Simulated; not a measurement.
Method: DFT PBE, scalar-relativistic, plane waves, PAW. Settings: cutoff 420 eV, Γ-centred meshes spaced at most about 0.3 Å⁻¹, and about 0.25 Å⁻¹ or finer for metals (2π included), Gaussian smearing. No spin polarisation.

Each guess is relaxed in cell and atoms at zero pressure, on a coarse mesh first where it starts far from rest and then on a converged one. The steps can't lower the symmetry of the start, but it can rise. Energies are static (0 K, no zero-point motion).

Two unrelaxed guesses for ZrIn₂S₂:

A.

```yaml
crystal:
  lattice:
    - [4.08315, 0.00000, 0.00000]
    - [-2.04158, 3.53612, 0.00000]
    - [0.00000, 0.00000, 7.65008]
  atoms:
    - { symbol: Zr, position: [0.00000, 0.00000, 0.50000] }
    - { symbol: In, position: [0.00000, 0.00000, 0.84735] }
    - { symbol: In, position: [0.00000, 0.00000, 0.15265] }
    - { symbol: S, position: [0.33333, 0.66667, 0.50000] }
    - { symbol: S, position: [0.66667, 0.33333, 0.50000] }
```

B.

```yaml
crystal:
  lattice:
    - [4.46847, 0.00000, 0.00000]
    - [-2.23424, 3.86981, 0.00000]
    - [0.00000, 0.00000, 7.42087]
  atoms:
    - { symbol: Zr, position: [0.00000, 0.00000, 0.00000] }
    - { symbol: In, position: [0.33333, 0.66667, 0.25201] }
    - { symbol: In, position: [0.66667, 0.33333, 0.74799] }
    - { symbol: S, position: [0.33333, 0.66667, 0.63190] }
    - { symbol: S, position: [0.66667, 0.33333, 0.36810] }
```

Question: Where do they end, and which end is lower?

Answer: B ends lower, by 0.72 eV/atom. A: P6/mmm at 22.1 Å³/atom → P6/mmm at 33.3 Å³/atom; B: P-3m1 at 25.7 Å³/atom → P-3m1 at 24.4 Å³/atom. Counting S atoms around In and Zr (those within 1.25 times the shortest such distance or 1.15 times the sum of covalent radii, 1.27 where that leaves under three; the shortest distance is added where it exceeds 1.18 times the sum of covalent radii), the end of A has Zr 6, In 6 from 4.1 Å and the end of B has Zr 6, In 3 from 3.4 Å. End of A. Conventional cell: a = 4.599 Å, c = 9.075 Å. Zr is surrounded by 6 S at 2.66 Å and 2 In at 3.08 Å; In is surrounded by 1 In at 2.92 Å and 1 Zr at 3.08 Å; S is surrounded by 3 Zr at 2.66 Å and 3 S at 2.66 Å. End of B. Conventional cell: a = 3.548 Å, c = 11.205 Å. Zr is surrounded by 6 S at 2.58 Å; around In lie 3 S at 3.35 Å and 9 In at 3.45–3.55 Å; S has 3 Zr at 2.58 Å and 3 In at 3.35 Å.

Ends held by symmetry can be saddle points.
